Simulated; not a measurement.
Energy, volume and coordination in TaTi4

These are results of an electronic-structure code, DFT PBE, scalar-relativistic, plane waves, PAW, not measurements. Settings: cutoff 420 eV, Γ-centred meshes spaced at most about 0.3 Å⁻¹, and about 0.25 Å⁻¹ or finer for metals (2π included), Gaussian smearing. No spin polarisation.

These are static total energies at zero pressure. Rows are sorted by volume; energies count from the lowest form computed. Coordination counts all near atoms (those within 1.25 times the shortest distance at each site; a plus sign parts nearer from farther groups; a slash parts the counts of unlike sites). The table shows 6 of 9 forms computed.

```csv
row,form,source,atoms,coordination,V (Å³/atom),gap on mesh (eV),ΔE (meV/atom)
1,I4/m,invented,5,"Ta 8+6, Ti 8+6",17.4,0,36
2,I4/mmm,invented,5,"Ta 8+6, Ti 8+6",17.4,0,?
3,Fmmm,invented,5,"Ta 8+6, Ti 8+6",17.5,0,31
4,I4/mmm,invented,5,"Ta 8+8, Ti 9",17.5,0,75
5,P6_3/mmc,invented,10,"Ta 12, Ti 12",17.6,0,0
6,Pm-3m,invented,5,"Ta 12+8, Ti 2/6",18.6,0,872
```

The cell of row 2:

```
Ti Ta
1.0
    -1.63570    1.63570    8.15143
     1.63570   -1.63570    8.15143
     1.63570    1.63570   -8.15143
Ti Ta
4 1
Direct
  0.59684 0.59684 0.00000
  0.40316 0.40316 0.00000
  0.19951 0.19951 0.00000
  0.80049 0.80049 0.00000
  0.00000 0.00000 0.00000
```

Q: Estimate the missing energy, and say where the row ranks.

A: 42 meV/atom, which puts it above row 1 and below row 4. Counting all near atoms, row 2 has Ta 8+6, Ti 8+6 and the lowest form (row 5) has Ta 12, Ti 12.

An observed structure of this formula, if there is one, may be missing.

The k mesh leaves some 4 meV/atom of noise in the energy of each metallic cell. These runs have no spin–orbit coupling, which can matter for Ta. Cells relaxed within their symmetry can be saddle points. Some candidate types were left out of the draw beforehand, so a known form may be missing.
